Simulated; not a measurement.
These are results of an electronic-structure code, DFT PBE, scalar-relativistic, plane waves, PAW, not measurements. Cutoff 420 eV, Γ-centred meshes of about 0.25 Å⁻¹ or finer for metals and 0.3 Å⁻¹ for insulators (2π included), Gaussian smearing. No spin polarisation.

Relaxed structures of HfNb₃O₃, with energies over the first row. Coordination counts O atoms around Hf and Nb (those within 1.25 times the shortest such distance or 1.15 times the sum of covalent radii; a slash parts the counts of unlike sites).

```tsv
#	form	sites	V (Å³/atom)	coordination	ΔE (meV/atom)
1	Cm	Hf 2a; Nb 2a, 4b; O 4b, 2a	14.8	Hf 3, Nb 3	0
2	Pm-3m	Hf 1b; Nb 3d; O 3c	12.4	Hf 6, Nb 4	9
3	P-6m2	Hf 1b; Nb 3j; O 3k	13.5	Hf 3, Nb 4	19
4	P4/mmm	Hf 1a; Nb 1b, 2h; O 2g, 1c	12.6	Hf 6, Nb 2/5	78
5	P4/mmm	Hf 1a; Nb 2e, 1c; O 2f, 1d	12.5	Hf 4, Nb 4/6	90
```

A further structure, relaxed alike:

```
CELL_PARAMETERS angstrom
5.53595 0.00000 0.00000
-2.76797 4.79427 0.00000
0.00000 0.00000 3.99153
ATOMIC_POSITIONS crystal
Hf 0.00000 0.00000 0.00000
Nb 0.55932 0.55932 0.50000
Nb 0.44068 0.00000 0.50000
Nb 0.00000 0.44068 0.50000
O 0.00000 0.38705 0.00000
O 0.61295 0.61295 0.00000
O 0.38705 0.00000 0.00000
```

Question: Where does it fall in the ranking, and at what energy?

Answer: It is the highest, 141 meV/atom above row 1, with space group P-62m (No. 189) and 15.1 Å³/atom. Counting O atoms around Hf and Nb, this cell has Hf 3, Nb 2 and row 1 has Hf 3, Nb 3. Around Hf lie 3 O at 2.14 Å, 6 Nb at 3.15 Å, 3 O at 3.39 Å and 6 Nb at 3.68 Å; around Nb lie 2 O at 2.02 Å, 4 Nb at 2.83 Å, 2 Hf at 3.15 Å, 4 O at 3.40 Å, 4 O at 3.63 Å and 2 Hf at 3.68 Å; O is surrounded by 2 Nb at 2.02 Å and 1 Hf at 2.14 Å.

The k mesh leaves some 4 meV/atom of noise in the energy of each metallic cell. Spin–orbit coupling, which can matter for Hf, is left out. In Cm, Pm-3m, P-6m2, P4/mmm at 12.6 Å³/atom, P4/mmm at 12.5 Å³/atom and others an odd number of electrons in the primitive cell allows no gap without spin; a larger cell or a magnetic state could open one. A magnetic state wasn't ruled out in cells without spin, among them Cm, P-6m2, P-62m. With atoms moved at random, row 1 came back. Row 2, row 3, row 4, row 5 and the further cell had no clear such test and can be saddle points.

Wall times, where recorded: PBE cell relaxation (6 runs, 7 atoms), 19 s to 8.2 min each on one thread; PBE phonon run, 16 min on 3 threads. They ran on Intel Xeon at 2.7 GHz. Launch command of the longest: `dft run input.yaml --threads 3 --pin off --max-ram 7680MiB --backend cpu --events-out ev --progress --plain --runs-dir out`. Each time covers all that its run computed. The hosts were shared with other jobs. The program was a development build.
